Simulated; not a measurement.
An input:

```yaml
crystal:
  lattice:
    - [2.7309169698, 0.0, 0.0]
    - [-1.3654584849, 2.3650434715, 0.0]
    - [0.0, 0.0, 4.2895067943]
  atoms:
    - { symbol: Ru, position: [0.3333333333, 0.6666666667, 0.25] }
    - { symbol: Ru, position: [0.6666666667, 0.3333333333, 0.75] }
hamiltonian:
  xc: blyp
  pseudopotentials:
    kind: paw
    paw:
      Ru: "pseudopotentials/Ru.paw"
basis:
  ecutwfc: 420
  fft_grid_basis: typed
kpoints:
  mp_grid: { grid: [21, 21, 12], shift: [0, 0, 0] }
magnetization:
  spin_polarized: false
scf:
  occupations: { method: fermi_dirac, width: 0.1 }
output:
  stress: true
```

Output

```
Engine: dft, x86_64-unknown-linux-gnu
Pseudopotentials: kind: paw
Pseudopotential: Ru, paw, valence charge 16, recommended cutoff 420 eV (normal) 
Functional definition: BLYP
  parameter beta = 0.0042
  parameter a = 0.04918
  parameter b = 0.132
  parameter c = 0.2533
  parameter d = 0.349
  exchange = b88_x(beta = beta)
  correlation = lyp_c(a = a, b = b, c = c, d = d)
Crystal: 2 atoms, lattice volume = 27.705 Å³
Basis set: ecut = 420 eV, 537 PW (Γ), exchange–correlation on 40×40×60 points (8 copies of the dense FFT grid, shifted against one another)
Bands: 20, of which v1, the nominal top of the filled ones, is band 16 counted from 1 (15 counted from 0)
Symmetry: 24 space group operations
Space group: P63/mmc (ITA 194), of the structure as read, at distance tolerance 3.0e-5 Å
k-points: 336 of 5292
Non-local potential: Ru, projectors of the file, l = 0: 3, l = 1: 2, l = 2: 2, l = 3: 1
PAW form: soft (Blöchl's): semilocal exchange-correlation on the pseudo side does not see the compensation charge
PAW frozen core: Ru, regenerated for the run's functional, and the local potential with it (the file was generated under x = pbe(κ = 0.804, μ = 0.2195149727645171), c = pbe(β = 0.06672455060314922))
PAW one-centre angular grid: Ru, 590 points (default); XC on 64 Gauss nodes
Initial density: superposition of atomic densities (neutral atoms: chi_scale 0, normalization atom), corrected by the library's trained network
Initial wavefunctions: pseudopotential atomic-orbital guess
Functional: x = b88, c = lyp
SCF iter   1: F=—  HF=-11784.881780 eV  |F-HF|=—  |Δ(HF+E_count)|=         —  Δρ=1.66e-2  dr2=6.90e-2  ethr=1.77e-3  ⟨swp⟩=5.0  Hψ=61755  notcnv=0  defer=67
automatic band count: the SCF goes on with 24 bands, as 20 were too few: the levels above may hold too much charge
SCF iter   2: F=—  HF=-11784.871358 eV  |F-HF|=—  |Δ(HF+E_count)|=   1.04e-2  Δρ=9.42e-3  dr2=2.21e-2  ethr=2.16e-4  ⟨swp⟩=1.0  Hψ=10765  notcnv=0  defer=259
SCF iter   3: F=—  HF=-11784.867568 eV  |F-HF|=—  |Δ(HF+E_count)|=   3.79e-3  Δρ=9.38e-4  dr2=1.11e-4  ethr=6.91e-5  ⟨swp⟩=2.0  Hψ=10977  notcnv=0  defer=259
SCF iter   4: F=—  HF=-11784.867555 eV  |F-HF|=—  |Δ(HF+E_count)|=   1.34e-5  Δρ=1.41e-4  dr2=2.90e-6  ethr=3.46e-7  ⟨swp⟩=2.6  Hψ=11714  notcnv=0  defer=259
SCF iter   5: F=—  HF=-11784.867545 eV  |F-HF|=—  |Δ(HF+E_count)|=   1.01e-5  Δρ=3.81e-5  dr2=1.28e-7  ethr=9.05e-9  ⟨swp⟩=2.3  Hψ=13458  notcnv=0  defer=259
SCF iter   6: F=-11784.867545 eV  HF=-11784.867545 eV  |F-HF|=5.26e-9  |Δ(HF+E_count)|=   1.40e-7  Δρ=1.07e-5  dr2=1.26e-8  ethr=3.13e-10  ⟨swp⟩=4.0  Hψ=23125  notcnv=0
SCF 1 converged in 6 iterations: F = -11784.867545 eV  dr2 = 1.26e-8
SCF converged after 6 iterations
Free energy (F): -11784.867545 eV
Harris-Foulkes:  -11784.867545 eV  (|F-HF|=5.26e-9)
Internal energy: -11784.809963 eV  (E = F + TS)
E sigma→0 (E₀):  -11784.838754 eV
Entropy (-TS):   -0.057582 eV (-28.791 meV/atom)
Fermi energy:    23.474616 eV
--- Per-component energies (eV) ---
  E_band       = -104.929180
  E_kinetic    = 1030.297446
  E_local      = -2567.146496  (includes V_loc(G=0)·N_el)
  E_nonlocal   = 686.910886
  E_hartree    = 828.145148
  E_xc         = -374.697511
  E_vxc        = -469.702564  (∫ρ·V_xc dr)
  E_paw        = -6956.389814  (= ΣΔE_a)
  E_vpaw       = -441.581176  (= ΣTr[D̂ρ^β])
  E_aug_tail   = -0.000452  (compensation charges beyond the density's cutoff)
  E_ewald      = -4432.107319
  E_core_change = 0.178150  (= ΣΔE_core)
  E_smearing   = -0.057582  (= −TS)
  E_closure    = 0.000000  (closes the sum)
  Σ components = -11784.867545   (vs F -11784.867545, Δ=0.00e0)
--- Stress (GPa, compression-positive) ---
       11.627428       0.000000       0.000000
        0.000000      11.627428       0.000000
        0.000000       0.000000      13.219687
  P = ⅓ Tr σ = 12.1582 GPa (121.582 kbar)
```

Time and hardware: a run of the BLYP equation of state behind this (2 atoms in its input) needed 3.2 s (wall time) on 4 threads (processor not recorded). The program was a development build.
